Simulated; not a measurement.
**MgI2: a single-point run**

Aim: a sound single-point run of MgI2. The structure is shown as the input types it. The cell is built on a prototype (CdCl2 type) and needn't be the phase found in nature.

Method: density functional or hybrid calculation with the settings of its input, plane waves (as first typed).

2 further runs of the same task are left out: 1 for a known fault of the program, 1 that didn't finish.

## 1. The structure to begin with

It takes space group R-3m (No. 166, trigonal). The conventional cell has a = 4.157 Å, b = 4.157 Å, c = 20.677 Å, α = 90.00°, β = 90.00°, γ = 120.00°. Mg (site symmetry -3m) has 6 I at 2.92 Å as nearest neighbours. I (site symmetry 3m) is surrounded by 3 Mg at 2.92 Å.

As a file:

```cif
data_structure
_symmetry_space_group_name_H-M 'R-3m:H'
_symmetry_Int_Tables_number 166
_cell_length_a 4.1574
_cell_length_b 4.1574
_cell_length_c 20.6770
_cell_angle_alpha 90.000
_cell_angle_beta 90.000
_cell_angle_gamma 120.000
_cell_volume 309.49
loop_
_atom_site_label
_atom_site_type_symbol
_atom_site_symmetry_multiplicity
_atom_site_Wyckoff_symbol
_atom_site_fract_x
_atom_site_fract_y
_atom_site_fract_z
_atom_site_occupancy
Mg1 Mg 3 a 0.00000 0.00000 0.00000 1
I1 I 6 c 0.00000 0.00000 0.25269 1
```

## 2. The run

Contents of input.yaml:

```yaml
crystal:
  lattice:
    - [2.0786779714, 1.2001252863, 6.8923459914]
    - [-2.0786779714, 1.2001252863, 6.8923459914]
    - [0.0, -2.4002505727, 6.8923459914]
  atoms:
    - { symbol: Mg, position: [0.0, 0.0, 0.0] }
    - { symbol: I, position: [0.2526882644, 0.2526882644, 0.2526882644] }
    - { symbol: I, position: [0.7473117356, 0.7473117356, 0.7473117356] }
kpoints:
  mp_grid: { grid: [6, 6, 6] }
hamiltonian:
  xc: pbesol
scf:
  occupations: { method: fixed }
  n_extra_bands: 4
  max_iter: 97
output:
  forces: true
  stress: true
  eigenvalues: true
basis:
  ecutwfc: 160
```

Run with:

```console
$ dft run input.yaml --threads 4 --pin off --max-ram 3686MiB --backend cpu --events-out ev --progress --plain --runs-dir out
```

What happens when this is run?

The program finished normally, with warnings (cutoff below recommended). Its log warns: «basis.ecutwfc = 160 eV is below the records' recommended 420 eV ...»

Look at the input: basis.ecutwfc is 160. The cutoff lies far under what these potentials need. The potentials' recommended cutoff is 420 eV.

Run again and compare: delete basis.ecutwfc (the default then holds).

Time and hardware: of two timed runs behind this (inputs of 3 atoms), the shorter took 2.4 s of wall time and the longer 6.2 s, on 4 threads (processor not recorded). For example: PBEsol single point, 6.2 s. The program was a development build.
